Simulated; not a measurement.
**Strain and the gap of PbI2 (CdI2 type)**

PbI2 in the CdI2 structure, relaxed with r2SCAN+rVV10. It is trigonal, P-3m1 (No. 164); a = 4.564 Å, c = 7.048 Å in the conventional setting, 42.38 Å³ an atom. Around Pb lie 6 I at 3.24 Å; around I lie 3 Pb at 3.24 Å.

The axes x, y and z are those of this cell:
```
Pb I
1.0
     4.56408    0.00000    0.00000
    -2.28204    3.95261    0.00000
     0.00000    0.00000    7.04751
Pb I
1 2
Cartesian
  0.0000 0.0000 0.0000
  0.0000 2.6351 1.8796
  2.2820 1.3175 5.1679
```

Unstrained: With PBE the gap is 2.231 eV and direct, at A. r2SCAN gives a direct gap of 2.626 eV at A. HSE06 gives a direct gap of 2.934 eV at A. Meshes: PBE 6×6×4, r2SCAN 6×6×4, HSE06 6×6×4. Strains are changes of length per length, and xy shears are angles. After each strain the atoms were relaxed again with r2SCAN+rVV10 within the symmetry that the strain leaves, so tilts or polar shifts that break it weren't tested; points keep the names that they have in the unstrained zone. No spin polarisation and no zero-point or thermal motion.

Changes of the least gap in eV (an overlap counts as a negative gap):

| strain | volume change (%) | space group | PBE | r2SCAN | HSE06 |
| --- | --- | --- | --- | --- | --- |
| xy shear, engineering strain (angle) +2.65 % | 0.0 | P-1 | -0.012 | -0.014 | – |

Xy shear, engineering strain (angle) +2.65 %. r2SCAN: the gap goes from 2.626 to 2.612 eV (-0.014 eV). Stress change with PBE, compression positive: xx -0.01, yy +0.01, zz 0.00, xy -0.24, xz +0.10 GPa.

Spin-orbit coupling is left out; in compounds of Pb, Bi, Tl or Hg it can lower a gap by up to about 1 eV, split its edges or invert the bands.

Wall times with 3 atoms in the input: PBE single point (2 runs), 6.8 to 9.1 s each on 2 to 4 threads; r2SCAN single point (2 runs), 13 to 19 s each on 2 to 4 threads; HSE06 single point, 7.6 min on 2 threads. They ran on Arm Neoverse N1. Launch command of the longest: `dft run input.yaml --threads 2 --pin off --max-ram 2211MiB --backend cpu --events-out ev --progress --plain --runs-dir out`. This isn't a like-for-like benchmark. The hosts were shared with other jobs. The program was a development build.
